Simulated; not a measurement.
# MoS2/WS2: band offsets and transmission through a thin layer

Aim: the band alignment of MoS2/WS2 and what a thin layer of the second crystal passes. The lead is MoS2 3R layers and the layer set into it WS2 3R layers, on a common net of side 3.17 Å (+0.0 % and +0.0 % against typed lattice constants near PBE's). Layer spacings come from each crystal relaxed along the normal on that net, and the joins take the mean spacing. The first steps treat the bulk crystals alone.

Calculated with an electronic-structure code; PBE+D3(BJ) DFT, plane waves, PAW files, in the first sound run; inputs show where later runs differ.

## 1. The structure

Symmetry: R3m, No. 160, trigonal system. Conventional cell: a = 3.170 Å, b = 3.170 Å, c = 18.400 Å, α = 90.00°, β = 90.00°, γ = 120.00°. S has 3 Mo at 2.40 Å nearest. Nearest to Mo lie 6 S at 2.40 Å. Nearest to S lie 3 Mo at 2.40 Å. Farther neighbours and most contacts between anions are not listed.

## 2. Relaxing along the normal, crystal MoS2 3R layers

The crystal is held to the common net and relaxed along the normal.

input.yaml

```yaml
crystal:
  lattice:
    - [3.17, 0.0, 0.0]
    - [-1.585, 2.74530053, 0.0]
    - [0.0, 0.0, 18.4]
  atoms:
    - { symbol: S, position: [0.3333333333, 0.6666666667, 0.0] }
    - { symbol: Mo, position: [0.0, 0.0, 0.0847826087] }
    - { symbol: S, position: [0.3333333333, 0.6666666667, 0.1695652174] }
    - { symbol: S, position: [0.0, 0.0, 0.3333333333] }
    - { symbol: Mo, position: [0.6666666667, 0.3333333333, 0.418115942] }
    - { symbol: S, position: [0.0, 0.0, 0.5028985507] }
    - { symbol: S, position: [0.6666666667, 0.3333333333, 0.6666666667] }
    - { symbol: Mo, position: [0.3333333333, 0.6666666667, 0.7514492754] }
    - { symbol: S, position: [0.6666666667, 0.3333333333, 0.8362318841] }
kpoints:
  mp_grid: { grid: [8, 8, 2] }
scf:
  occupations: { method: fixed }
  max_iter: 120
hamiltonian:
  xc: pbe
  dispersion: d3bj
output: {}
relax:
  f_tol: 0.01
  max_steps: 40
  cell: { fix: [a, b, angles] }
```

Run with:

```sh
> dft run input.yaml --threads 8 --pin off --max-ram 20480MiB --backend cpu --events-out ev --progress --plain --runs-dir out
```

Numbers of over 12 decimals in the logs are rounded to 6 here.

The log of the run:

```text
Engine: dft, x86_64-unknown-linux-gnu
Pseudopotentials: kind: paw
Pseudopotential: S, paw, valence charge 6, recommended cutoff 420 eV (normal), S.paw
Pseudopotential: Mo, paw, valence charge 14, recommended cutoff 420 eV (normal), Mo.paw
Functional definition: PBE
  parameter kappa = 0.804
  parameter beta = 0.066725
  exchange = pbe_x(kappa = kappa, mu = beta*pi^2/3)
  correlation = pbe_c(beta = beta)
Crystal: 9 atoms, lattice volume = 160.128 Å³
Basis set: ecut = 420 eV, 3157 PW (Γ), exchange–correlation on 48×48×250 points (8 copies of the dense FFT grid, shifted against one another)
Bands: 48, of which v1, the nominal top of the filled ones, is band 39 counted from 1 (38 counted from 0)
Symmetry: 18 space group operations
Space group: R3m (ITA 160), of the structure as read, at distance tolerance 5.4e-5 Å
k-points: 20 of 128 (time reversal used)
Non-local potential: S, projectors of the file, l = 0: 2, l = 1: 2, l = 2: 2
Non-local potential: Mo, projectors of the file, l = 0: 3, l = 1: 2, l = 2: 2, l = 3: 1
PAW form: soft (Blöchl's): semilocal exchange-correlation on the pseudo side does not see the compensation charge
PAW one-centre angular grid: S, 110 points (default); XC on 64 Gauss nodes
PAW one-centre angular grid: Mo, 590 points (default); XC on 64 Gauss nodes
Initial density: superposition of atomic densities (neutral atoms: chi_scale 0, normalization atom), corrected by the library's trained network
Initial wavefunctions: pseudopotential atomic-orbital guess
Functional: x = pbe(κ = 0.804, μ = 0.219515), c = pbe(β = 0.066725)
SCF iter   1: F=—  HF=-20292.106660 eV  |F-HF|=—  |Δ(HF+E_count)|=         —  Δρ=5.44e-3  dr2=1.22e-2  ethr=1.77e-3  ⟨swp⟩=5.0  Hψ=3184  notcnv=0  defer=102
preconditioner: auto → Resta (q_TF=auto, 2.420 Å⁻¹)  ε∞=8.7  [insulator: Δε(μ)=0.984 eV  Ē_g=7.777 eV  n_scr=44 (ndim 8)  ℏωp=21.6 eV  f_vac=0.014  ε∞_Penn≈8.7]
SCF iter   2: F=—  HF=-20292.120705 eV  |F-HF|=—  |Δ(HF+E_count)|=   1.40e-2  Δρ=3.12e-3  dr2=3.73e-3  ethr=1.56e-5  ⟨swp⟩=2.0  Hψ=1707  notcnv=0  defer=133
SCF iter   3: F=—  HF=-20292.128062 eV  |F-HF|=—  |Δ(HF+E_count)|=   7.36e-3  Δρ=4.98e-4  dr2=9.51e-4  ethr=4.79e-6  ⟨swp⟩=2.0  Hψ=1433  notcnv=0  defer=133
SCF iter   4: F=—  HF=-20292.127995 eV  |F-HF|=—  |Δ(HF+E_count)|=   6.66e-5  Δρ=1.19e-4  dr2=1.59e-5  ethr=1.22e-6  ⟨swp⟩=2.0  Hψ=1248  notcnv=0  defer=83
SCF iter   5: F=—  HF=-20292.127777 eV  |F-HF|=—  |Δ(HF+E_count)|=   2.18e-4  Δρ=5.48e-5  dr2=4.71e-6  ethr=2.04e-8  ⟨swp⟩=2.0  Hψ=1341  notcnv=0  defer=53
SCF iter   6: F=-20292.127782 eV  HF=-20292.127782 eV  |F-HF|=6.12e-8  |Δ(HF+E_count)|=   4.64e-6  Δρ=8.32e-6  dr2=8.50e-8  ethr=1.28e-10  ⟨swp⟩=4.0  Hψ=4332  notcnv=0
SCF 1 converged in 6 iterations: F = -20292.127782 eV  dr2 = 8.50e-8
  greatest PAW one-centre occupation: 0.998 electrons in one spin orbital (limit 2), on the Mo atom at site 7 (counted from 0), in its partial waves of l = 0
relax step   1: F+E_penalty+E_count = -20292.12778200 eV  Δ(F+E_penalty+E_count) = +0.000e0 eV  max|allowed force component| = 2.865e-2 eV/Å  Δτ_max = 0.0000 Å  P = -1.436 GPa  Ω = 160.128 Å³  fix = [a, b, alpha, beta, gamma]  reactions: a -1.679, b -1.679 GPa  (6 SCF iters, dr2 threshold 1.00e-7 eV, accepted)
Crystal: 9 atoms, lattice volume = 154.187 Å³
Basis set: ecut = 420 eV, 3023 PW (Γ), exchange–correlation on 48×48×250 points (8 copies of the dense FFT grid, shifted against one another)
Initial density: handed on by an earlier stage of this run
Initial wavefunctions: those handed on with the density
iter 1 solved again at ethr=4.29e-5 eV; its pass at ethr=3.10e-3 eV (dr2=3.35e-2 eV) is discarded
SCF iter   1: F=—  HF=-20292.144855 eV  |F-HF|=—  |Δ(HF+E_count)|=         —  Δρ=5.21e-3  dr2=3.36e-2  ethr=4.29e-5  ⟨swp⟩=2.9  Hψ=4322  notcnv=0  defer=50
automatic band count: iteration 1 solves 44 bands in place of 48: the levels show a gap, and the empty bands left out lie too high to hold charge; the band table lists the bands solved (type scf.n_extra_bands for more)
preconditioner: auto → Resta (q_TF=auto, 2.435 Å⁻¹)  ε∞=9.7  [insulator: Δε(μ)=0.763 eV  Ē_g=7.450 eV  n_scr=42 (ndim 8)  ℏωp=22.0 eV  f_vac=0.003  ε∞_Penn≈9.7]
SCF iter   2: F=—  HF=-20292.139849 eV  |F-HF|=—  |Δ(HF+E_count)|=   5.01e-3  Δρ=2.66e-3  dr2=8.59e-3  ethr=4.29e-5  ⟨swp⟩=2.1  Hψ=1247  notcnv=0  defer=55
SCF iter   3: F=—  HF=-20292.139073 eV  |F-HF|=—  |Δ(HF+E_count)|=   7.77e-4  Δρ=1.32e-3  dr2=2.26e-3  ethr=1.10e-5  ⟨swp⟩=2.2  Hψ=1197  notcnv=0  defer=54
SCF iter   4: F=—  HF=-20292.139116 eV  |F-HF|=—  |Δ(HF+E_count)|=   4.32e-5  Δρ=2.24e-4  dr2=1.30e-4  ethr=2.90e-6  ⟨swp⟩=2.0  Hψ=1299  notcnv=0  defer=52
SCF iter   5: F=—  HF=-20292.138964 eV  |F-HF|=—  |Δ(HF+E_count)|=   1.52e-4  Δρ=6.12e-5  dr2=1.51e-5  ethr=1.67e-7  ⟨swp⟩=2.0  Hψ=1354  notcnv=0  defer=38
SCF iter   6: F=-20292.138971 eV  HF=-20292.138971 eV  |F-HF|=1.67e-7  |Δ(HF+E_count)|=   6.66e-6  Δρ=1.20e-5  dr2=2.69e-7  ethr=1.15e-9  ⟨swp⟩=4.0  Hψ=3812  notcnv=0
SCF 2 converged in 6 iterations: F = -20292.138971 eV  dr2 = 2.69e-7
relax step   2: F+E_penalty+E_count = -20292.13897070 eV  Δ(F+E_penalty+E_count) = -1.119e-2 eV  max|allowed force component| = 7.004e-2 eV/Å  Δτ_max = 0.0593 Å  P = -0.925 GPa  Ω = 154.187 Å³  energy of the carried Pulay correction = +6.880e-4 eV  fix = [a, b, alpha, beta, gamma]  reactions: a -1.488, b -1.488 GPa  (6 SCF iters, dr2 threshold 9.00e-7 eV, accepted)
Crystal: 9 atoms, lattice volume = 156.446 Å³
Basis set: ecut = 420 eV, 3049 PW (Γ), exchange–correlation on 48×48×250 points (8 copies of the dense FFT grid, shifted against one another)
iter 1 solved again at ethr=8.01e-6 eV; its pass at ethr=3.10e-3 eV (dr2=6.25e-3 eV) is discarded
SCF iter   1: F=—  HF=-20292.144589 eV  |F-HF|=—  |Δ(HF+E_count)|=         —  Δρ=2.23e-3  dr2=6.50e-3  ethr=8.01e-6  ⟨swp⟩=3.2  Hψ=4257  notcnv=0  defer=53
automatic band count: iteration 1 solves 44 bands in place of 48: the levels show a gap, and the empty bands left out lie too high to hold charge; the band table lists the bands solved (type scf.n_extra_bands for more)
preconditioner: auto → Resta (q_TF=auto, 2.429 Å⁻¹)  ε∞=9.6  [insulator: Δε(μ)=0.862 eV  Ē_g=7.422 eV  n_scr=42 (ndim 8)  ℏωp=21.8 eV  f_vac=0.010  ε∞_Penn≈9.6]
SCF iter   2: F=—  HF=-20292.143633 eV  |F-HF|=—  |Δ(HF+E_count)|=   9.56e-4  Δρ=1.13e-3  dr2=1.61e-3  ethr=8.01e-6  ⟨swp⟩=2.1  Hψ=1273  notcnv=0  defer=55
SCF iter   3: F=—  HF=-20292.143486 eV  |F-HF|=—  |Δ(HF+E_count)|=   1.47e-4  Δρ=5.62e-4  dr2=4.16e-4  ethr=2.06e-6  ⟨swp⟩=2.5  Hψ=1220  notcnv=0  defer=36
SCF iter   4: F=—  HF=-20292.143514 eV  |F-HF|=—  |Δ(HF+E_count)|=   2.78e-5  Δρ=9.82e-5  dr2=2.39e-5  ethr=5.33e-7  ⟨swp⟩=2.1  Hψ=1341  notcnv=0  defer=23
SCF iter   5: F=—  HF=-20292.143299 eV  |F-HF|=—  |Δ(HF+E_count)|=   2.15e-4  Δρ=2.85e-5  dr2=3.85e-6  ethr=3.07e-8  ⟨swp⟩=2.0  Hψ=1372  notcnv=0  defer=22
SCF iter   6: F=-20292.143300 eV  HF=-20292.143300 eV  |F-HF|=3.44e-8  |Δ(HF+E_count)|=   1.29e-6  Δρ=5.18e-6  dr2=5.07e-8  ethr=3.93e-10  ⟨swp⟩=4.0  Hψ=3707  notcnv=0
SCF 3 converged in 6 iterations: F = -20292.143300 eV  dr2 = 5.07e-8
relax step   3: F+E_penalty+E_count = -20292.14329994 eV  Δ(F+E_penalty+E_count) = -4.329e-3 eV  max|allowed force component| = 4.724e-2 eV/Å  Δτ_max = 0.0264 Å  P = -0.856 GPa  Ω = 156.446 Å³  energy of the carried Pulay correction = +4.233e-4 eV  fix = [a, b, alpha, beta, gamma]  reactions: a -1.391, b -1.391 GPa  (6 SCF iters, dr2 threshold 3.07e-7 eV, accepted)
[...]
relax step   4: F+E_penalty+E_count = -20292.14369944 eV  Δ(F+E_penalty+E_count) = -3.995e-4 eV  max|allowed force component| = 3.074e-3 eV/Å  Δτ_max = 0.0050 Å  P = -0.986 GPa  Ω = 156.127 Å³  energy of the carried Pulay correction = +4.605e-4 eV  fix = [a, b, alpha, beta, gamma]  reactions: a -1.479, b -1.479 GPa  (5 SCF iters, dr2 threshold 1.39e-7 eV, accepted)
Basis set: ecut = 420 eV, 3035 PW (Γ), exchange–correlation on 48×48×240 points (8 copies of the dense FFT grid, shifted against one another)
Initial wavefunctions: pseudopotential atomic-orbital guess (no wavefunctions were taken with the density)
iter 1 solved again at ethr=8.73e-8 eV; its pass at ethr=3.10e-3 eV (dr2=6.81e-5 eV) is discarded
SCF iter   1: F=—  HF=-20292.143359 eV  |F-HF|=—  |Δ(HF+E_count)|=         —  Δρ=4.42e-5  dr2=4.83e-7  ethr=8.73e-8  ⟨swp⟩=3.7  Hψ=5944  notcnv=0  defer=134
preconditioner: auto → Resta (q_TF=auto, 2.430 Å⁻¹)  ε∞=8.8  [insulator: Δε(μ)=0.844 eV  Ē_g=7.803 eV  n_scr=42 (ndim 8)  ℏωp=21.8 eV  f_vac=0.009  ε∞_Penn≈8.8]
SCF iter   2: F=—  HF=-20292.143225 eV  |F-HF|=—  |Δ(HF+E_count)|=   1.34e-4  Δρ=2.30e-5  dr2=1.29e-7  ethr=6.20e-10  ⟨swp⟩=2.0  Hψ=1465  notcnv=0  defer=105
SCF iter   3: F=—  HF=-20292.143225 eV  |F-HF|=—  |Δ(HF+E_count)|=   1.27e-7  Δρ=2.85e-6  dr2=2.47e-8  ethr=1.65e-10  ⟨swp⟩=2.0  Hψ=1663  notcnv=0  defer=105
SCF iter   4: F=—  HF=-20292.143225 eV  |F-HF|=—  |Δ(HF+E_count)|=   1.35e-9  Δρ=1.26e-6  dr2=2.92e-9  ethr=3.17e-11  ⟨swp⟩=2.0  Hψ=1259  notcnv=0  defer=105
SCF iter   5: F=—  HF=-20292.143225 eV  |F-HF|=—  |Δ(HF+E_count)|=   2.14e-9  Δρ=4.07e-7  dr2=7.93e-10  ethr=3.74e-12  ⟨swp⟩=2.0  Hψ=1338  notcnv=0  defer=105
SCF iter   6: F=-20292.143225 eV  HF=-20292.143225 eV  |F-HF|=7.28e-12  |Δ(HF+E_count)|=  5.28e-10  Δρ=1.66e-7  dr2=8.45e-11  ethr=1.00e-12  ⟨swp⟩=3.0  Hψ=3654  notcnv=0
SCF 5 converged in 6 iterations: F = -20292.143225 eV  dr2 = 8.45e-11
relax step   5: F+E_penalty+E_count = -20292.14322489 eV  Δ(F+E_penalty+E_count) = +4.745e-4 eV  max|allowed force component| = 3.117e-3 eV/Å  Δτ_max = 0.0000 Å  P = -0.985 GPa  Ω = 156.127 Å³  fix = [a, b, alpha, beta, gamma]  reactions: a -1.478, b -1.478 GPa  stress off target by 1.35e-4 GPa on what of the cell is left free  SCF on the basis re-selected at this cell (its energy is not comparable with the rows above)  (6 SCF iters)
basis re-selected at this cell: Δ(F+E_penalty+E_count) = +4.745e-4 eV, ΔP = +0.001 GPa vs the last step (what re-selecting the basis moved, of the pressure what is left beyond the Pulay correction that the steps carried, after the strain that the cell walked since its last selection, with what the two solves' SCF thresholds leave and, on support functions, any second-order correction that the steps lacked; it is no measure of the basis error at this ecutwfc). The dense FFT grid was sized anew with the basis: this SCF ran on 24×24×120 points, the steps before it on 24×24×125, so part of this shift can come from that change (see relax.cell in the input reference). [rest of the remark cut]
SCF converged after 6 iterations
Free energy (F): -20292.143225 eV
Harris-Foulkes:  -20292.143225 eV  (|F-HF|=7.28e-12)
Internal energy: -20292.143225 eV  (E = F + TS)
E sigma→0 (E₀):  -20292.143225 eV
Fermi energy:    11.550866 eV
--- Per-component energies (eV) ---
  E_band       = -432.122198
  E_kinetic    = 1970.006984
  E_local      = -5547.433311  (includes V_loc(G=0)·N_el)
  E_nonlocal   = 597.811065
  E_hartree    = 2112.008107
  E_xc         = -1136.465028
  E_vxc        = -1216.361618  (∫ρ·V_xc dr)
  E_paw        = -13204.698334  (= ΣΔE_a)
  E_vpaw       = -460.161053  (= ΣTr[D̂ρ^β])
  E_aug_tail   = 0.000120  (compensation charges beyond the density's cutoff)
  E_ewald      = -5079.441937
  E_disp       = -3.930892  (pairwise vdW)
  E_smearing   = -0.000000  (= −TS)
  E_closure    = -0.000000  (closes the sum)
  Σ components = -20292.143225   (vs F -20292.143225, Δ=0.00e0)
--- Forces (eV/Å), atoms counted from 1 ---
  atom   1  S      0.00000000     0.00000000    -0.00237832
  atom   2  Mo    -0.00000000     0.00000000     0.00311692
  atom   3  S     -0.00000000    -0.00000000    -0.00073965
  atom   4  S      0.00000000    -0.00000000    -0.00237832
  atom   5  Mo     0.00000000     0.00000000     0.00311692
  atom   6  S      0.00000000    -0.00000000    -0.00073965
  atom   7  S      0.00000000    -0.00000000    -0.00237832
  atom   8  Mo     0.00000000    -0.00000000     0.00311692
  atom   9  S      0.00000000    -0.00000000    -0.00073965
  max |Σ_I F_I| component: 3.14e-6 eV/Å
--- Stress (GPa, compression-positive) ---
       -1.478000       0.000000      -0.000000
        0.000000      -1.478000       0.000000
       -0.000000       0.000000      -0.000135
  P = ⅓ Tr σ = -0.9854 GPa (-9.854 kbar)
--- Relaxed structure (4 steps of the walk, 4 accepted, 1 SCFs on fresh bases) ---
  F+E_penalty+E_count = -20292.14322489 eV   max|allowed force component| = 3.117e-3 eV/Å   (the final SCF, on the basis selected at the relaxed cell)
  cell:  # Å, volume = 156.1265 Å³
    - [3.170000, 0, 0]
    - [-1.585000, 2.745301, 0]
    - [0, 0, 17.940209]
  atoms:
    - { symbol: S, position: [0.333333, 0.666667, -0.00203567] }
    - { symbol: Mo, position: [0, 0, 0.084751] }
    - { symbol: S, position: [0.333333, 0.666667, 0.171633] }
    - { symbol: S, position: [0, 0, 0.331298] }
    - { symbol: Mo, position: [0.666667, 0.333333, 0.418084] }
    - { symbol: S, position: [0, 0, 0.504966] }
    - { symbol: S, position: [0.666667, 0.333333, 0.664631] }
    - { symbol: Mo, position: [0.333333, 0.666667, 0.751417] }
    - { symbol: S, position: [0.666667, 0.333333, 0.838300] }
```

The job ended after 10 s (8 threads of Intel Xeon at 2.70GHz, shared host; peak memory 0.69 GiB).

The steps of the relaxation:

```csv
step,energy less that of the first step (eV),largest force component (eV/Å),pressure (GPa),volume (Å³)
1,0.0000,0.0286,-1.44,160.13
2,-0.0112,0.0700,-0.92,154.19
3,-0.0155,0.0472,-0.86,156.45
4,-0.0159,0.0031,-0.99,156.13
5*,-0.0154,0.0031,-0.99,156.13
```

Relaxation steps marked * repeat the geometry before them on a plane-wave basis chosen anew for their cell, so energy and pressure can jump there.

Forces are held to the 18 operations that the run works with; a distortion that breaks them can't arise in this run.

```csv
"conventional cell, symmetrised",before,after,change
a (Å),3.170,3.170,+0.0 %
b (Å),3.170,3.170,+0.0 %
c (Å),18.400,17.940,-2.5 %
volume (Å³/atom),17.79,17.35,-2.5 %
```

The atoms that moved most (Å, as changes of fractional coordinates times the final cell):

```csv
atom,dx,dy,dz,length
S3,0.000,0.000,0.037,0.037
S9,0.000,0.000,0.037,0.037
S6,0.000,0.000,0.037,0.037
S4,0.000,0.000,-0.037,0.037
S1,0.000,0.000,-0.037,0.037
S7,0.000,0.000,-0.037,0.037
```

Final coordinates:

```cif
data_structure
_symmetry_space_group_name_H-M 'P 1'
_symmetry_Int_Tables_number 1
_cell_length_a 3.1700
_cell_length_b 3.1700
_cell_length_c 17.9402
_cell_angle_alpha 90.000
_cell_angle_beta 90.000
_cell_angle_gamma 120.000
_cell_volume 156.13
loop_
_atom_site_label
_atom_site_type_symbol
_atom_site_fract_x
_atom_site_fract_y
_atom_site_fract_z
_atom_site_occupancy
S1 S 0.33333 0.66667 0.99796 1
Mo2 Mo 0.00000 0.00000 0.08475 1
S3 S 0.33333 0.66667 0.17163 1
S4 S 0.00000 0.00000 0.33130 1
Mo5 Mo 0.66667 0.33333 0.41808 1
S6 S 0.00000 0.00000 0.50497 1
S7 S 0.66667 0.33333 0.66463 1
Mo8 Mo 0.33333 0.66667 0.75142 1
S9 S 0.66667 0.33333 0.83830 1
```

Numbers from this step:

```
free energy  : -20292.1432 eV
Fermi energy : 11.55 eV
pressure     : -0.9854 GPa
```

The relaxation ends with a largest force component of 0.0031 eV/Å.

## 3. Band edges, crystal MoS2 3R layers

This step: PBE DFT, plane waves, PAW files.

The band edges of this cell are searched, off the mesh as well.

input.yaml

```yaml
crystal:
  lattice:
    - [3.17, 0.0, 0.0]
    - [-1.585, 2.74530053, 0.0]
    - [0.0, 0.0, 17.9402087986]
  atoms:
    - { symbol: S, position: [0.3333333333, 0.6666666667, -0.0020356748] }
    - { symbol: Mo, position: [0.0, 0.0, 0.0847506497] }
    - { symbol: S, position: [0.3333333333, 0.6666666667, 0.1716328512] }
    - { symbol: S, position: [0.0, 0.0, 0.3312976585] }
    - { symbol: Mo, position: [0.6666666667, 0.3333333333, 0.4180839831] }
    - { symbol: S, position: [0.0, 0.0, 0.5049661845] }
    - { symbol: S, position: [0.6666666667, 0.3333333333, 0.6646309919] }
    - { symbol: Mo, position: [0.3333333333, 0.6666666667, 0.7514173164] }
    - { symbol: S, position: [0.6666666667, 0.3333333333, 0.8382995178] }
kpoints:
  mp_grid: { grid: [12, 12, 2] }
  band_path: { path: [VBM, CBM], npoints: 24 }
scf:
  occupations: { method: fixed }
  max_iter: 120
hamiltonian:
  xc: pbe
output:
  eigenvalues: true
checkpoint:
  write: MoS2.run
  compress: false
  write_wavefunctions: false
```

The log of the run:

```text
[...]
Crystal: 9 atoms, lattice volume = 156.127 Å³
Basis set: ecut = 420 eV, 3035 PW (Γ)
Bands: 48, of which v1, the nominal top of the filled ones, is band 39 counted from 1 (38 counted from 0)
Symmetry: 18 space group operations
[...]
k-points: 38 of 288 (time reversal used)
[...]
SCF iter   1: F=—  HF=-20288.192789 eV  |F-HF|=—  |Δ(HF+E_count)|=         —  Δρ=5.55e-3  dr2=1.49e-2  ethr=1.77e-3  ⟨swp⟩=5.0  Hψ=6077  notcnv=0  defer=206
[...]
SCF iter   7: F=-20288.212761 eV  HF=-20288.212761 eV  |F-HF|=1.16e-9  |Δ(HF+E_count)|=   8.92e-8  Δρ=1.97e-6  dr2=7.36e-9  ethr=1.28e-10  ⟨swp⟩=8.4  Hψ=5821  notcnv=0
SCF 1 converged in 7 iterations: F = -20288.212761 eV  dr2 = 7.36e-9
[...]
NSCF: frozen V_eff on 34 k-points
[...]
SCF converged after 7 iterations
Free energy (F): -20288.212761 eV
[...]
Internal energy: -20288.212761 eV  (E = F + TS)
E sigma→0 (E₀):  -20288.212761 eV
Fermi energy:    11.550940 eV
[...]
--- Band table (eV; the first three rows and the last of 38) ---
  k-point 0: bands = [... 35 lower, 10.2247, 10.4817, 11.4374, 11.4374, 13.4069, 13.4069, 13.4929, 13.4929, ... 5 higher]
  k-point 1: bands = [... 35 lower, 9.3722, 11.0622, 11.0622, 11.5509, 13.4316, 13.4316, 13.4316, 13.4316, ... 5 higher]
  k-point 2: bands = [... 35 lower, 10.2313, 10.5549, 11.2291, 11.2365, 13.3477, 13.3753, 13.4047, 13.4975, ... 5 higher]
  k-point 37: bands = [... 35 lower, 8.5929, 10.7019, 10.7019, 10.7019, 12.4056, 12.4056, 12.4056, 13.6346, ... 5 higher]
```

Wall time 16 s (8 threads); peak memory 0.74 GiB.

In the SCF lines HF is the Harris–Foulkes energy and dr2 the Hartree energy of the density residual, in eV; the loop may stop once dr2 is under the threshold and the program's other checks hold. Hψ counts applications of the Hamiltonian.

Numbers from this step:

- free energy: -20288.2128 eV
- gap on the k-mesh: 0.7754 eV
- gap on path: 0.7499 eV, by band count; negative where bands overlap
- edge places on path: 0, 0.7486 1/A along the path

Electronic bands along the path, in eV, zero at the Fermi level (highest filled level under fixed occupations); v1 is the highest filled band, c1 the lowest empty one:

```csv
point,v4,v3,v2,v1,c1,c2,c3,c4
VBM,-2.18,-0.49,-0.49,0.00,1.88,1.88,1.88,1.88
halfway,-1.49,-1.00,-0.85,-0.80,1.40,1.52,1.59,1.72
CBM,-1.82,-1.68,-1.68,-1.61,0.75,1.29,1.29,1.65
```

The searched edges give 0.750 eV, under the 0.775 eV of the mesh, which misses an edge.

(Continued in part 2 of 5.)

[Logs are printed without paths, hosts, clocks, repeated set-up lines and the standing remarks that a program may print on its own settings, such as how far it seeks lower states.]

[Hosts, paths, dates, database ids (printed as entryN), source tags and the programs' standing remarks are cut or masked in the printed files.]
